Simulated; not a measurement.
input.yaml

```yaml
crystal:
  lattice:
    - [2.3204972752, 0.0, 0.0]
    - [0.0, 2.3204972752, 0.0]
    - [0.0, 0.0, 2.3204972752]
  atoms:
    - { symbol: Co, position: [0.0, 0.0, 0.0] }
hamiltonian:
  xc: blyp
  pseudopotentials:
    kind: paw
    paw:
      Co: "pseudopotentials/Co.paw"
basis:
  ecutwfc: 420
  fft_grid_basis: typed
kpoints:
  mp_grid: { grid: [22, 22, 22], shift: [0, 0, 0] }
magnetization:
  spin_polarized: false
scf:
  occupations: { method: fermi_dirac, width: 0.1 }
```

Output

```
Engine: dft, aarch64-unknown-linux-gnu
Pseudopotentials: kind: paw
Pseudopotential: Co, paw, valence charge 17, recommended cutoff 420 eV (normal) 
Functional definition: BLYP
  parameter beta = 0.0042
  parameter a = 0.04918
  parameter b = 0.132
  parameter c = 0.2533
  parameter d = 0.349
  exchange = b88_x(beta = beta)
  correlation = lyp_c(a = a, b = b, c = c, d = d)
Crystal: 1 atoms, lattice volume = 12.495 Å³
Basis set: ecut = 420 eV, 251 PW (Γ), exchange–correlation on 32×32×32 points (8 copies of the dense FFT grid, shifted against one another)
Bands: 13, of which v1, the nominal top of the filled ones, is band 9 counted from 1 (8 counted from 0)
Symmetry: 48 space group operations
Space group: Pm-3m (ITA 221), of the structure as read, at distance tolerance 2.3e-5 Å
k-points: 364 of 10648
Non-local potential: Co, projectors of the file, l = 0: 3, l = 1: 2, l = 2: 3, l = 3: 1
PAW form: soft (Blöchl's): semilocal exchange-correlation on the pseudo side does not see the compensation charge
PAW frozen core: Co, regenerated for the run's functional, and the local potential with it (the file was generated under x = pbe(κ = 0.804, μ = 0.2195149727645171), c = pbe(β = 0.06672455060314922))
PAW one-centre angular grid: Co, 590 points (default); XC on 64 Gauss nodes
Initial density: superposition of atomic densities (neutral atoms: chi_scale 0, normalization atom), corrected by the library's trained network
Initial wavefunctions: pseudopotential atomic-orbital guess
Functional: x = b88, c = lyp
SCF iter   1: F=—  HF=-5133.435325 eV  |F-HF|=—  |Δ(HF+E_count)|=         —  Δρ=2.55e-2  dr2=5.49e-2  ethr=1.77e-3  ⟨swp⟩=5.3  Hψ=24170  notcnv=0
SCF iter   2: F=—  HF=-5133.430343 eV  |F-HF|=—  |Δ(HF+E_count)|=   4.98e-3  Δρ=1.51e-2  dr2=2.19e-2  ethr=3.23e-4  ⟨swp⟩=1.2  Hψ=7717  notcnv=0
SCF iter   3: F=—  HF=-5133.426747 eV  |F-HF|=—  |Δ(HF+E_count)|=   3.60e-3  Δρ=2.09e-3  dr2=3.60e-4  ethr=1.29e-4  ⟨swp⟩=1.1  Hψ=4775  notcnv=0
SCF iter   4: F=—  HF=-5133.426716 eV  |F-HF|=—  |Δ(HF+E_count)|=   3.08e-5  Δρ=4.42e-4  dr2=7.93e-6  ethr=2.12e-6  ⟨swp⟩=2.5  Hψ=7687  notcnv=0
SCF iter   5: F=—  HF=-5133.426749 eV  |F-HF|=—  |Δ(HF+E_count)|=   3.28e-5  Δρ=6.93e-5  dr2=3.37e-7  ethr=4.66e-8  ⟨swp⟩=2.3  Hψ=7172  notcnv=0
SCF iter   6: F=-5133.426749 eV  HF=-5133.426749 eV  |F-HF|=5.22e-10  |Δ(HF+E_count)|=  3.14e-10  Δρ=8.40e-6  dr2=4.73e-9  ethr=5.88e-10  ⟨swp⟩=2.1  Hψ=9449  notcnv=0
SCF 1 converged in 6 iterations: F = -5133.426749 eV  dr2 = 4.73e-9
SCF converged after 6 iterations
Free energy (F): -5133.426749 eV
Harris-Foulkes:  -5133.426749 eV  (|F-HF|=5.22e-10)
Internal energy: -5133.327837 eV  (E = F + TS)
E sigma→0 (E₀):  -5133.377293 eV
Entropy (-TS):   -0.098912 eV (-98.912 meV/atom)
Fermi energy:    16.055358 eV
--- Per-component energies (eV) ---
  E_band       = -281.652518
  E_kinetic    = 455.294911
  E_local      = -3133.310564  (includes V_loc(G=0)·N_el)
  E_nonlocal   = 456.565546
  E_hartree    = 1317.775960
  E_xc         = -156.753718
  E_vxc        = -201.488348  (∫ρ·V_xc dr)
  E_paw        = -1528.752775  (= ΣΔE_a)
  E_vpaw       = -494.261420  (= ΣTr[D̂ρ^β])
  E_aug_tail   = 0.000066  (compensation charges beyond the density's cutoff)
  E_ewald      = -2544.154354
  E_core_change = 0.007090  (= ΣΔE_core)
  E_smearing   = -0.098912  (= −TS)
  E_closure    = 0.000000  (closes the sum)
  Σ components = -5133.426749   (vs F -5133.426749, Δ=0.00e0)
```

Run time: the run behind this took 1.4 s on 2 threads (processor not recorded). The program was a development build.
